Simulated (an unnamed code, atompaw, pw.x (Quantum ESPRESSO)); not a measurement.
From atom to crystal: PAW (atompaw) potential for ruthenium (Ru)

- Element: ruthenium
- Generator: atompaw 4.2.0.5
- Type: PAW
- Functional: PBEsol
- Relativity: scalar-relativistic
- Frozen core: [Ar] 3d10
- Valence charge: 16
- Reference configuration: 4s2 4p6 4d7 5s1 5p0
- Partial waves: 4s (bound): rc 1.45 bohr; 5s (bound): rc 2.00 bohr; 4p (bound): rc 1.35 bohr; 5p (bound, empty): rc 2.00 bohr; 4d (bound): rc 2.00 bohr; 4d channel at 1.3 Ry: rc 2.00 bohr
- Local potential: bessel scheme, radius 1.75 bohr
- Core correction: smooth core density matched at 1.45 bohr
- Augmentation charge: besselshape compensation charge, radius 1.95 bohr; PAW radius 2.00 bohr; waves and projectors: custom rrkj gramschmidtortho

Crystal test: fcc Ru in pw.x 7.5, no spin, 15³ k-points, Fermi–Dirac smearing 0.01 Ry, cutoffs 100/900 Ry. The reference is all-electron LAPW (unnamed code) with the same functional, mesh and smearing; V0 and B0 come from Birch–Murnaghan fits to the pressures at five volumes. Errors are pseudo minus all-electron; Δ is the rms difference of the E(V) curves that follow from these fits, minima aligned, over ±6 % about the mean V0. Mesh and smearing are coarse, so the numbers serve the comparison and aren't converged zero-temperature values; the lattice is a test structure that the element need not adopt.

All-electron: a0 = 3.770 Å (V0 = 13.40 Å³/atom), B0 = 338.1 GPa.

**Question.** How far does the potential miss the all-electron equation of state?

**Answer.** mean pressure error (GPa): +3.33; a0 (Å): 3.782; a0 error (%): +0.31; B0 error (%): -0.1; Δ (meV/atom): 9.4.

| V (Å³/atom) | P all-electron (GPa) | P pseudo (GPa) |
| --- | --- | --- |
| 12.682 | 21.13 | 25.29 |
| 13.016 | 10.45 | 14.14 |
| 13.350 | 1.19 | 4.47 |
| 13.684 | -6.81 | -3.89 |
| 14.018 | -13.74 | -11.13 |

**Question.** At the middle volume, how do free energy and pressure move when the wave cutoff is lowered (ecutrho held at 900 Ry)?

**Answer.**

| cutoff (Ry) | shift of F (meV/atom) | shift of P (GPa) |
| --- | --- | --- |
| 45 | +82.9 | -3.71 |
| 60 | +37.8 | -0.64 |
| 80 | +4.7 | -0.39 |

The run at the middle volume (120 k-points, 14 iterations) took about 29 s on one core of a shared host (AMD EPYC 9R45 96-Core Processor, 96 threads, 376 GiB, load 23).
